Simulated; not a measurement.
This log comes from an electronic-structure code, run on a 10-atom cell of Sr2ZrGeO6 built on the cubic perovskite structure (relaxed group P4/mmm). Cell and atoms come from a relaxation with r2SCAN.

Structure:
```
CELL_PARAMETERS angstrom
4.03649 0.00000 0.00000
0.00000 4.03649 0.00000
0.00000 0.00000 7.81532
ATOMIC_POSITIONS crystal
Sr 0.00000 0.00000 0.73159
Zr 0.50000 0.50000 0.00000
O 0.00000 0.50000 0.00000
O 0.50000 0.00000 0.00000
O 0.50000 0.50000 0.73145
Sr 0.00000 0.00000 0.26841
Ge 0.50000 0.50000 0.50000
O 0.00000 0.50000 0.50000
O 0.50000 0.00000 0.50000
O 0.50000 0.50000 0.26855
```

Abridged output:
```
scf.n_extra_bands = 6 over 41 filled bands (N_el = 82.0): the run solves 47 bands
Pseudopotential: Sr, paw, valence charge 10, recommended cutoff 420 eV
Pseudopotential: Zr, paw, valence charge 12, recommended cutoff 420 eV
Pseudopotential: O, paw, valence charge 6, recommended cutoff 420 eV
Pseudopotential: Ge, paw, valence charge 14, recommended cutoff 420 eV
Crystal: 10 atoms, lattice volume = 127.337 Å³
Basis set: ecut = 420 eV, 2491 PW (Γ)
Bands: 47, of which v1, the nominal top of the filled ones, is band 41 counted from 1 (40 counted from 0)
Symmetry: 16 space group operations
Space group: P4/mmm (ITA 123)
k-points: 30 of 144
preconditioner: auto → Resta (q_TF=auto, 2.535 Å⁻¹)  ε∞=3.9  [insulator: Δε(μ)=2.290 eV  σ=0.020 eV  ℏωp=28.7 eV]
SCF 1 converged in 7 iterations: F = -18984.026106 eV  dr2 = 4.02e-8
SCF converged after 7 iterations
Free energy (F): -18984.026106 eV
Fermi energy:    10.867640 eV
--- Per-component energies (eV) ---
  E_band       = -287.508077
  E_kinetic    = 2001.111729
  E_local      = -6188.941272
  E_nonlocal   = 1191.898595
  E_hartree    = 2280.745947
  E_xc         = -1033.592077
  E_vxc        = -1154.317859
  E_paw        = -11317.609439
  E_vpaw       = -698.765666
  E_ewald      = -5917.654518
--- Forces (eV/Å), atoms counted from 1 ---
  atom   1  Sr      0.00000      0.00000      0.02040
  atom   2  Zr      0.00000      0.00000      0.00000
  atom   3  O       0.00000      0.00000      0.00000
  atom   4  O       0.00000      0.00000      0.00000
  atom   5  O       0.00000      0.00000      0.38707
  atom   6  Sr      0.00000      0.00000    -0.02040
  atom   7  Ge      0.00000      0.00000      0.00000
  atom   8  O       0.00000      0.00000      0.00000
  atom   9  O       0.00000      0.00000      0.00000
  atom  10  O       0.00000      0.00000    -0.38707
--- Stress (GPa, compression-positive) ---
        4.422705       0.000000       0.000000
        0.000000       4.422705       0.000000
        0.000000       0.000000       4.694798
  P = ⅓ Tr σ = 4.5134 GPa (45.134 kbar)
--- Band table (eV; the first three rows and the last of 30) ---
  k-point 0: bands = […, 8.6795, 8.8894, 8.8894, 8.9044, 9.3383, 9.3383, 11.9928, 13.2287, 13.8283, 13.8283, …]
  k-point 1: bands = […, 8.5462, 8.5921, 8.8738, 8.8738, 9.3211, 9.3211, 12.5381, 13.2323, 13.9258, 13.9258, …]
  k-point 2: bands = […, 8.2404, 8.3183, 8.8576, 8.8576, 9.3056, 9.3056, 13.0938, 13.2358, 14.0251, 14.0251, …]
  k-point 29: bands = […, 8.5679, 8.5679, 9.3048, 9.3048, 9.6198, 9.6401, 15.5447, 15.5447, 16.1874, 16.7826, …]
```

**Question.** Reconstruct the input, leaving the band path aside.

**Answer.**
```yaml
crystal:
  # lattice and atoms as above
kpoints:
  mp_grid: { grid: [6, 6, 4] }
hamiltonian:
  xc: pbe
scf:
  occupations: { method: fermi_dirac, width: 0.02 }
  n_extra_bands: 6
output:
  forces: true
  stress: true
  eigenvalues: true
```
There is no exchange loop, so no exact exchange. The compression on the r2SCAN cell fits PBE, which tends to larger cells. A single point prints forces and stress when the output block asks for them. Close relatives of this functional can't be ruled out from these lines alone. Keys that aren't typed take their defaults; thresholds and the kind of smearing can't be read off these lines.

Command: `dft run input.yaml --threads 4 --pin off --max-ram 6451MiB --backend cpu --events-out ev --progress --plain --runs-dir out`. Wall time 5.4 s on 4 threads of Intel(R) Xeon(R) Platinum 8488C (Sapphire Rapids), with other jobs on the host, load about 0.5 per core; peak host memory 0.68 GiB.

Spin-unpolarised throughout. Whether this structure exists isn't addressed.

The runs are scalar-relativistic, without spin-orbit coupling.
